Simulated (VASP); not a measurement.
Set up this calculation in VASP 6.6.1, as the native input.

- Task: relaxation of the atoms
- Functional: PBE
- Potentials or basis: VASP PAW PBE potentials, release 64 (W_sv, C)
- Cutoff: 520 eV
- k mesh: 13 × 13 × 1
- Occupations: methfessel-paxton, width 0.1 eV
- Spin: no spin polarisation
- Dipole correction: yes
- Atoms held fixed (from 0): [0]
- Further INCAR settings: ALGO = Fast; EDIFF = 1e-07; IBRION = 2; EDIFFG = -0.02; NSW = 90

The structure of W4C3 lies in POSCAR:

```
W4C3
1.0
    1.4613884900      2.5311991400      0.0000000000
   -2.9227769700      0.0000000000      0.0000000000
    0.0000000000      0.0000000000     30.6490871400
W C
4 3
Selective dynamics
Direct
    0.0000000000      0.0000000000      0.3604088700  F F F
    0.0000000000      0.0000000000      0.4534696200  T T T
    0.0000000000      0.0000000000      0.5465303800  T T T
    0.0000000000      0.0000000000      0.6395911300  T T T
    0.6666670000      0.3333330000      0.4069392500  T T T
    0.6666670000      0.3333330000      0.5000000000  T T T
    0.6666670000      0.3333330000      0.5930607500  T T T
```

The cell was built by a generator and needn't be a form met in nature.

The input as run:

INCAR

```
SYSTEM = W4C3
ALGO     = Fast           ! electronic algorithm
DIPOL    = 0.5 0.5 0.500
EDIFF    = 1E-7           ! SCF threshold, eV
EDIFFG   = -0.02          ! ionic threshold
ENCUT    = 520            ! plane-wave cutoff, eV
GGA      = PE             ! functional
IBRION   = 2              ! ionic algorithm
IDIPOL   = 3            
ISIF     = 2              ! what is computed and relaxed
ISMEAR   = 1              ! smearing method
KPAR     = 2            
LASPH    = .True.         ! aspherical terms in the spheres
LCHARG   = .False.        ! write CHGCAR
LDIPOL   = .True.       
LREAL    = .False.        ! projectors in reciprocal space
LWAVE    = .False.        ! write WAVECAR
NELM     = 120            ! most SCF steps
NSW      = 90             ! ionic steps
PREC     = Accurate       ! precision mode
SIGMA    = 0.1            ! smearing width, eV
```

KPOINTS

```
k-points
0
Gamma
  13 13 1
  0 0 0
```

Potentials or basis: VASP PAW PBE potentials, release 64 (W_sv, C).

Command:

```console
$ cat potpaw_PBE.64/W_sv/POTCAR potpaw_PBE.64/C/POTCAR > POTCAR
$ mpirun -np 2 vasp_std > vasp.out
```

It gave:

| Property | Result |
| --- | --- |
| Energy gained by relaxing | 10.4 meV/atom |
| Ionic steps | 13 |
| Band gap on the k mesh | none (metal or under the smearing width) |

Run time: 13 min on 2 MPI ranks on Intel(R) Xeon(R) 6975P-C (Granite Rapids), on a shared host, peak memory 0.48 GiB a rank.
